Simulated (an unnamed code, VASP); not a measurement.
## C215N (N_C): VASP beside the unnamed code

Wanted: the spread between two codes on one cell, functional and k mesh. The cell is taken from a series of runs on this material, whose earlier steps may have relaxed, scaled, displaced or heated it; both programs get it as it stands.

Main program and level: unnamed code; plane waves, with VASP 6.6.1 beside it; PBEsol.

### 1. Starting point

The cell holds 216 atoms: 215 C and 1 N. Its edges and angles: a = 10.636 Å, b = 10.636 Å, c = 10.636 Å, α = 90.0°, β = 90.0°, γ = 90.0°. It derives from C (C (Fd-3m)). Nearest the centre at fractional (0.417, 0.417, 0.417): N216 at 0.23 Å, C106 at 1.53 Å, C105 at 1.53 Å, C108 at 1.54 Å, C107 at 1.78 Å, C39 at 2.48 Å, C109 at 2.48 Å, C16 at 2.48 Å.

### 2. The unnamed code: single point, PBEsol

The unnamed code runs on its PAW soft_1 files.

With cell and atoms fixed, the geometry can't cause a difference; cores, projectors, grids and the points listed under the comparison can.

input.yaml reads:

```yaml
crystal:
  checkpoint: "../q0_M1.relax.run"
  host: checkpoint
basis:
  ecutwfc: 420
  xc_grid: 2
hamiltonian:
  xc: pbesol
  pseudopotentials: { kind: paw, paw: { folder: soft_1 }, xc_functional: pbe }
kpoints:
  mp_grid: { grid: [2, 2, 2], shift: [0.5, 0.5, 0.5] }
magnetization:
  spin_polarized: true
  initial_magnetization: 1
  spin_locking: { lock_magnetization: hard }
scf:
  occupations: { method: fixed }
  max_iter: 80
output:
  forces: true
  charged_corrections:
    epsilon: 5.86
    static_epsilon: 5.86
    defect_position: [0.416667, 0.416667, 0.416667]
  eigenvalues: true
  eigenstates: { localisation: true }
  efg: {}
checkpoint:
  read: "../q0_M1.relax.run"
  write: "../q0_M1.semi.run"
  compress: false
  write_wavefunctions: false
  write_every: 100000
```

Started as:

```sh
> dft run input.yaml --threads 32 --pin off --max-ram 84787MiB --backend cuda --events-out ev --progress --plain --runs-dir out --max-vram 78GiB
```

Numbers of over 12 decimals in the logs are rounded to 6 here.

The log of the run:

```text
crystal.checkpoint: the structure is that of <dir>, a `relax` run, at its step 7: its result, under pbesol at a charge of 0 e; 216 atoms read, 0 with a starting moment; crystal.structure_sha256 for this input is
Engine: dft, aarch64-unknown-linux-gnu
Pseudopotentials: kind: paw
Pseudopotential: C, paw, valence charge 4, recommended cutoff 420 eV (normal), soft_1/C.paw
Pseudopotential: N, paw, valence charge 5, recommended cutoff 420 eV (normal), soft_1/N.paw
Functional definition: PBEsol
  exchange = pbesol_x
  correlation = pbesol_c
device memory: the entry about to start is reckoned to put 40.7 GiB on a device that reports 182.5 GiB free (of which the cap on the GPU budget leaves the run 78.0 GiB)
GPU FFT provider: cuFFT
GPU libraries: cuBLAS 13.8.1, cuFFT 12.4.0, cuSOLVER 12.3.2
GPU matrix products: emulated (plane waves: as basis.precision tells), large ones in fixed point in workspaces of 1.00 GiB
Crystal: 216 atoms, lattice volume = 1203.237 Å³
Basis set: ecut = 420 eV, 23583 PW (Γ), exchange–correlation on 144×144×144 points (8 copies of the dense FFT grid, shifted against one another)
Bands: 649, of which v1, the nominal top of the filled ones, is band 433 counted from 1 (432 counted from 0)
Symmetry: 1 space group operations
Space group: P1 (ITA 1), of the structure as read, at distance tolerance 1.1e-4 Å
Magnetic group: BNS 1.1 (UNI 1), of the structure as read, at distance tolerance 1.1e-4 Å
k-points: 4 of 8 (time reversal used)
Non-local potential: C, projectors of the file, l = 0: 2, l = 1: 2, l = 2: 1
Non-local potential: N, projectors of the file, l = 0: 2, l = 1: 2, l = 2: 1
PAW form: soft (Blöchl's): semilocal exchange-correlation on the pseudo side does not see the compensation charge
PAW frozen core: C, regenerated for the run's functional, and the local potential with it (the file was generated under x = pbe(κ = 0.804, μ = 0.219515), c = pbe(β = 0.066725))
PAW frozen core: N, regenerated for the run's functional, and the local potential with it (the file was generated under x = pbe(κ = 0.804, μ = 0.219515), c = pbe(β = 0.066725))
PAW one-centre angular grid: C, 110 points (default); XC on 64 Gauss nodes
PAW one-centre angular grid: N, 110 points (default); XC on 64 Gauss nodes
Initial density: read from a saved state, or passed on in memory by an earlier SCF of this step, an earlier step, the calling program or the single point that the run made first
Starting moments: Σ|m| = 1 μB on 216 of 216 sites; this step starts from the density that it was given
Initial wavefunctions: pseudopotential atomic-orbital guess — the wavefunctions supplied were not used: k-point sampling differs
GPU buffer pool allocated for 373248 grid points (all kernels)
GPU transforms: local potential and band sums: pruned to the plane-wave sphere, on 72×72×72
Functional: x = pbesol(κ = 0.804, μ = 0.123457), c = pbesol(β = 0.046)
iter 1 solved again at ethr=1.58e-7 eV; its pass at ethr=3.10e-3 eV (dr2=1.37e-3 eV) is discarded
SCF iter   1: F=—  HF=-53408.507360 eV  |Δ(HF+E_count)|=         —  Δρ=2.22e-4 (↑2.22e-4 ↓2.19e-4)  dr2=8.32e-4  dr2_m=3.33e-5  M=1.000 μB ∫|m|=1.118 μB  Hψ=31125
preconditioner: auto → Resta (q_TF=auto, 2.582 Å⁻¹)  ε∞=4.4  [insulator: Δε(μ)=1.871 eV  Ē_g=17.154 eV  n_scr=364 (ndim 8)  ℏωp=31.5 eV  f_vac=0.000  ε∞_Penn≈4.4]
spin=Collinear: Resta preconditioning applied to the charge; magnetization (m = ρ↑ − ρ↓) channel mixes plain (no charge-response kernel on spin).
SCF iter   2: F=—  HF=-53408.507280 eV  |Δ(HF+E_count)|=   8.01e-5  Δρ=1.60e-4 (↑1.60e-4 ↓1.59e-4)  dr2=4.21e-4  dr2_m=1.81e-5  M=1.000 μB ∫|m|=1.118 μB  Hψ=3558
SCF iter   3: F=—  HF=-53408.507203 eV  |Δ(HF+E_count)|=   7.65e-5  Δρ=1.21e-5 (↑1.21e-5 ↓1.06e-5)  dr2=4.34e-6  dr2_m=1.66e-7  M=1.000 μB ∫|m|=1.118 μB  Hψ=7104
SCF iter   4: F=—  HF=-53408.508410 eV  |Δ(HF+E_count)|=   1.21e-3  Δρ=3.77e-6 (↑3.66e-6 ↓3.77e-6)  dr2=3.50e-7  dr2_m=1.50e-8  M=1.000 μB ∫|m|=1.118 μB  Hψ=7021
SCF iter   5: F=-53408.508411 eV  HF=-53408.508411 eV  |Δ(HF+E_count)|=   1.22e-7  Δρ=1.30e-6 (↑1.30e-6 ↓1.27e-6)  dr2=5.82e-8  dr2_m=7.60e-10  M=1.000 μB ∫|m|=1.118 μB  Hψ=30556
SCF 1 converged in 5 iterations: F = -53408.508411 eV  dr2 = 5.82e-8
  greatest PAW one-centre occupation: 0.794 electrons in one spin orbital (limit 2), on the N atom at site 108 (counted from 0), in its partial waves of l = 0
SCF converged after 5 iterations
Magnetization: 1.0000 μB (433.0000 up, 432.0000 down)
Absolute magnetization: 1.1189 μB (∫|ρ↑−ρ↓|, with the PAW one-centre terms)
Spin contamination: 0.0024 ħ² per cell (⟨S²⟩ above its minimum at these occupations)
Per-site moments (μB) at R_I (Å): [(2.3346827607779295e-5, 0.632466), (3.534626806425828e-5, 0.633033), (-6.844409071890016e-6, 0.632626), (3.5325120033275865e-5, 0.633031), (-9.694317399339088e-6, 0.632626), (0.000107483, 0.633040), (8.532074478224017e-5, 0.632251), (0.000107423, 0.633040), (0.000118171, 
Free energy (F): -53408.508411 eV
Harris-Foulkes:  -53408.508411 eV  (|F-HF|=2.81e-8)
Internal energy: -53408.508411 eV  (E = F + TS)
E sigma→0 (E₀):  -53408.508411 eV
Fermi energy:    16.217991 (↑ 16.217991, ↓ 13.363131) eV
--- Per-component energies (eV) ---
  E_band       = 3909.532244
  E_kinetic    = 19532.796026
  E_local      = -11801.959264  (includes V_loc(G=0)·N_el)
  E_nonlocal   = 4986.983040
  E_hartree    = 2817.829574
  E_xc         = -10279.444913
  E_vxc        = -12738.328751  (∫ρ·V_xc dr)
  E_paw        = -20785.237349  (= ΣΔE_a)
  E_vpaw       = -1705.621438  (= ΣTr[D̂ρ^β])
  E_aug_tail   = 0.005312  (compensation charges beyond the density's cutoff)
  E_ewald      = -37884.045540
  E_core_change = 4.564703  (= ΣΔE_core)
  E_smearing   = -0.000000  (= −TS)
  E_closure    = 0.000000  (closes the sum)
  Σ components = -53408.508411   (vs F -53408.508411, Δ=0.00e0)
--- Forces (eV/Å), atoms counted from 1 ---
  atom   1  C      0.00750264     0.00744120     0.00764352
  atom   2  C      0.00765035     0.00800389     0.00760427
  atom   3  C      0.00750770     0.00691873     0.00760636
  atom   4  C      0.00758658     0.00796207     0.00791960
  atom   5  C     -0.00785573    -0.00721986    -0.00772059
  atom   6  C     -0.00931399    -0.00877784    -0.00657963
  [... 210 more lines of this table ...]
  max |Σ_I F_I| component: 2.86e-5 eV/Å
--- PAW observables at the nuclei: V_zz in 10²¹ V/m², potentials from the cell's mean, atoms counted from 1 ---
  atom   1  C  V_zz =    -0.035948   η = 0.2986   by run symmetry: allowed
            electrostatic potential = -419.377280 V   contact ρ = 859.984738 e/Å³   contact ρ_s (e/Å³): all electrons +0.000288, valence +0.000317
  atom   2  C  V_zz =    +0.031089   η = 0.5333   by run symmetry: allowed
            electrostatic potential = -419.372393 V   contact ρ = 859.985438 e/Å³   contact ρ_s (e/Å³): all electrons +0.001435, valence +0.001417
  atom   3  C  V_zz =    +0.054655   η = 0.5136   by run symmetry: allowed
            electrostatic potential = -419.356308 V   contact ρ = 859.986500 e/Å³   contact ρ_s (e/Å³): all electrons +0.000074, valence +0.000057
  [... 426 more lines of this table ...]
--- Band table (eV; the first three rows and the last of 8) ---
  k-point 0 ↑: bands = ["-8.1034", "-7.7035", "-7.4198", "-7.4129", "-7.1130", "-6.9031", "-6.8977", "-6.6360", "-6.4023", "-6.3895", "-6.3799", "-6.1336", "-5.9040", "-5.8831", "-5.8814", "-5.8648", 
  k-point 1 ↑: bands = ["-8.1034", "-7.7035", "-7.4198", "-7.4130", "-7.1130", "-6.9031", "-6.8978", "-6.6359", "-6.4023", "-6.3895", "-6.3800", "-6.1335", "-5.9040", "-5.8833", "-5.8814", "-5.8648", 
  k-point 2 ↑: bands = ["-8.1048", "-7.6952", "-7.4198", "-7.4196", "-7.1194", "-6.9034", "-6.9033", "-6.6334", "-6.3893", "-6.3892", "-6.3750", "-6.1106", "-5.8948", "-5.8947", "-5.8812", "-5.8810", 
  k-point 3 ↓: bands = ["-8.0613", "-7.6708", "-7.4179", "-7.4049", "-7.0941", "-6.9012", "-6.8895", "-6.6170", "-6.3979", "-6.3876", "-6.3721", "-6.1182", "-5.9021", "-5.8803", "-5.8795", "-5.8574",
```

Elapsed: 11 s, on 1 × NVIDIA GB200 (shared by up to 2 runs) with 32 threads of Arm Neoverse V2, shared host; peak memory 2.8 GiB.

The column dr2 measures how far the density is from self-consistency, as an energy; F and HF (Harris–Foulkes) agree once it is small.

### 3. VASP: single point, PBEsol

The same cell, functional and mesh now go to VASP, with its own data sets.

Lines of VASP's logs that name or quote its potential files are left out.

INCAR reads:

```
SYSTEM = C215N
PREC = Accurate
ENCUT = 520
EDIFF = 1E-06
NELM = 200
ISMEAR = 0
SIGMA = 0.01
LREAL = Auto
ALGO = Normal
GGA = PS
NBANDS = 583
ISPIN = 2
MAGMOM = 0 0 -0 0 -0 0 0 0 0 0 0 -0 -0 0 0 0 0 0 -0 0 -0 0 -0 0 0 0 0 0 0 -0 0 -0 0 0 0 0 0 0 0 0 0 0 0 0 -0 -0 0 0 0 0 0 0 0 -0 -0 -0 0 0 0 0 0 0 0 0 0 0 -0 0 -0 -0 -0 -0 0 -0 0 0 -0 0 0 0 0 0 0 0 0 -0.01 0 -0.01 0 0 0 0.02 0 -0 0 0 0 0 0 0 0 0 0 0 -0 -0 0.27 -0 0 -0.01 0 0 0 0 0 0 0 -0 0 0 0 0 0 0 0 0 0 0 0 0 0 0 -0 0 -0 0 0 0 0 -0 0 0 0 0 0 -0 0 -0 0 -0 0 0 0.02 0 0 0 0 0 -0 0 0 0 0 0 0 -0 0 0 0 0 0 -0 0 0 -0 0 0 0 0 0 0 -0 0 0.01 0 0 0 0 -0 0 -0 0 0 -0 0 -0 -0 -0 -0 0 0 0 0 -0 0 0 0 0 0 -0 0 -0 -0 -0 -0 0.14
LORBIT = 11
LWAVE = .FALSE.
LCHARG = .FALSE.
ISIF = 2
ISYM = 0
NUPDOWN = 1
LASPH = .TRUE.
GGA_COMPAT = .FALSE.
```

POSCAR reads:

```
C215N
1.0
   10.6361331050      0.0000000000      0.0000000000
    0.0000000000     10.6361331050      0.0000000000
    0.0000000000      0.0000000000     10.6361331050
C N
215 1
Direct
    0.0000500000      0.0001100000      0.9996800000
    0.9999900000      0.1668300000      0.1663800000
[... 9 atom lines left out ...]
    0.1673800000      0.1677200000      0.3328900000
[... 3 atom lines left out ...]
    0.2512200000      0.2518200000      0.4167400000
[... 10 atom lines left out ...]
    0.1655800000      0.3338100000      0.1652100000
[... 3 atom lines left out ...]
    0.2477800000      0.4176700000      0.2474200000
[... 3 atom lines left out ...]
    0.1667800000      0.3336900000      0.4993300000
    0.1652800000      0.5009000000      0.3321200000
    0.0829700000      0.4170700000      0.4159900000
[... 1 atom line left out ...]
    0.2512100000      0.4163400000      0.5812300000
    0.2477700000      0.5856500000      0.4153600000
[... 3 atom lines left out ...]
    0.1673800000      0.5001400000      0.6652900000
[... 14 atom lines left out ...]
    0.1655500000      0.6678300000      0.4991900000
[... 14 atom lines left out ...]
    0.3332500000      0.1677200000      0.1670100000
[... 3 atom lines left out ...]
    0.4171100000      0.2518100000      0.2508500000
[... 3 atom lines left out ...]
    0.3344800000      0.1673500000      0.4998600000
[... 1 atom line left out ...]
    0.5002200000      0.1673500000      0.3341200000
    0.4169700000      0.0836600000      0.4166100000
    0.4190300000      0.2482000000      0.5848100000
[... 1 atom line left out ...]
    0.5851800000      0.2481800000      0.4186600000
[... 9 atom lines left out ...]
    0.3324800000      0.5009000000      0.1649200000
    0.4996900000      0.3336800000      0.1664100000
[... 1 atom line left out ...]
    0.4163500000      0.4170600000      0.0826100000
    0.4157200000      0.5856400000      0.2474200000
    0.5815800000      0.4163300000      0.2508500000
[... 1 atom line left out ...]
    0.3315200000      0.3375300000      0.3311600000
    0.3315200000      0.5019400000      0.4954600000
    0.5131300000      0.3200600000      0.5127400000
    0.4958100000      0.5019300000      0.3311600000
    0.4170800000      0.5822600000      0.5812500000
    0.5851300000      0.4143700000      0.5847800000
    0.5816100000      0.5822600000      0.4167200000
    0.3344900000      0.3331700000      0.6656300000
[... 2 atom lines left out ...]
    0.5001800000      0.4988900000      0.6656200000
    0.4169500000      0.4164500000      0.7493700000
[... 5 atom lines left out ...]
    0.4995500000      0.6678200000      0.1651900000
[... 5 atom lines left out ...]
    0.3324700000      0.6681200000      0.3321100000
[... 1 atom line left out ...]
    0.4996900000      0.6666400000      0.4993400000
[... 1 atom line left out ...]
    0.4163500000      0.7504600000      0.4160000000
[... 3 atom lines left out ...]
    0.3332400000      0.6660200000      0.6653000000
[... 32 atom lines left out ...]
    0.6656400000      0.5001400000      0.1670200000
[... 6 atom lines left out ...]
    0.6659900000      0.3331600000      0.3341200000
    0.6659800000      0.4988800000      0.4998300000
[... 2 atom lines left out ...]
    0.7497300000      0.4164400000      0.4165900000
[... 3 atom lines left out ...]
    0.6689200000      0.3329200000      0.6685600000
[... 15 atom lines left out ...]
    0.6656500000      0.6660200000      0.3328800000
[... 15 atom lines left out ...]
    0.4046200000      0.4289500000      0.4042600000
```

KPOINTS reads:

```
Points of the shifted mesh
8
Reciprocal
 0.2500000000  0.2500000000  0.2500000000 1
 0.2500000000  0.2500000000  0.7500000000 1
 0.2500000000  0.7500000000  0.2500000000 1
 0.2500000000  0.7500000000  0.7500000000 1
 0.7500000000  0.2500000000  0.2500000000 1
 0.7500000000  0.2500000000  0.7500000000 1
 0.7500000000  0.7500000000  0.2500000000 1
 0.7500000000  0.7500000000  0.7500000000 1
```

The projector-augmented-wave data sets are C and N (PBE family, release 64).

Started as:

```sh
> export OMP_NUM_THREADS=3
> mpirun -np 1 vasp_std
```

The log of the run:

```text
[banner, memory and clock lines left out]
running    1 mpi-ranks, on    1 nodes
[...]
Offloading initialized ...    1 GPUs detected
[...]
|                                                                             |
|               ----> ADVICE to this user running VASP <----                  |
|                                                                             |
|     You enforced a specific xc type in the INCAR file but a different       |
|     [... a line on the potential file left out ...]
|     I HOPE YOU KNOW WHAT YOU ARE DOING!                                     |
|                                                                             |

 LDA part: xc-table for (Slater+PW92), standard interpolation
 POSCAR, INCAR and KPOINTS ok, starting setup
[...]
entering main loop
       N       E                     dE             d eps       ncg     rms          rms(c)
DAV:   1     0.267744152537E+04    0.26774E+04   -0.46166E+05 18656   0.146E+03
DAV:   2    -0.190198144272E+04   -0.45794E+04   -0.43570E+04 22576   0.290E+02
DAV:   3    -0.214472146165E+04   -0.24274E+03   -0.24033E+03 23360   0.628E+01
DAV:   4    -0.214963940901E+04   -0.49179E+01   -0.48986E+01 23480   0.887E+00
[...]
DAV:  14    -0.207421324639E+04   -0.23518E-04   -0.15571E-05 21488   0.663E-03    0.994E-03
DAV:  15    -0.207421324510E+04    0.12877E-05   -0.20867E-06 16824   0.249E-03    0.296E-03
DAV:  16    -0.207421324473E+04    0.37255E-06   -0.89003E-07 12824   0.139E-03
   1 F= -.20742132E+04 E0= -.20742132E+04  d E =-.120276E-14  mag=     1.0000
```

Hardware: 1 × NVIDIA H100 80GB HBM3 (shared with other runs) with 1 MPI rank × 3 threads of AMD EPYC 7R13 (Zen 3), shared host.

From OUTCAR (step 3):

```text
 magnetization (x)
# of ion       s       p       d       tot
------------------------------------------
    1        0.000   0.000   0.000   0.000
    2        0.000   0.000   0.000   0.000
    3        0.000  -0.000   0.000  -0.000
    4        0.000   0.000   0.000   0.000
    5       -0.000  -0.000   0.000  -0.000
    6        0.000   0.000   0.000   0.000
[...]
214       -0.000  -0.000   0.000  -0.000
  215        0.000  -0.000   0.000  -0.000
  216        0.027   0.141   0.000   0.168
--------------------------------------------------
tot          0.097   0.533   0.000   0.630
```

The run ends at a pressure of 4.87 GPa, with forces up to 0.070 eV/Å.

### 4. Comparison

Known differences besides the potentials themselves: VASP starts from the moments at which the unnamed code ended; fixed occupations in the unnamed code, narrow Gaussian smearing in VASP; the cutoff is 420 eV in the unnamed code and 520 eV in VASP (PREC = Accurate, projectors in real space); the unnamed code makes its cores anew for this functional, VASP keeps those of its PBE data sets; site moments are counted in spheres of each program's own size. Total energies have different zeros and are not compared.

Compared:

| quantity | unnamed code | VASP | difference |
| --- | --- | --- | --- |
| total moment, fixed by the input (μB) | 1.00 | 1.00 | 0.00 |
| moment on C107 (μB) | 0.27 | 0.36 | -0.09 |
| moment on N216 (μB) | 0.14 | 0.17 | -0.03 |

The largest component of a force difference here is 35 meV/Å.

### 5. Results

| Property | Result |
| --- | --- |
| difference in moment on C107 (single point, PBEsol) | -0.088 μB |

The difference in moment on C107 is -0.088 μB (single point, PBEsol). How closely two codes agree says nothing of how well the functional describes the real material.

[Lines on the potential files, build, host, timing and source positions are cut from VASP's logs without a mark.]

[Logs are printed without paths, hosts, clocks, repeated set-up lines and the standing remarks that a program may print on its own settings, such as how far it seeks lower states.]

[Hosts, paths, dates, database ids (printed as entryN), source tags and the programs' standing remarks are cut or masked in the printed files.]

[VASP runs that did not converge can be left out without a line of their own.]
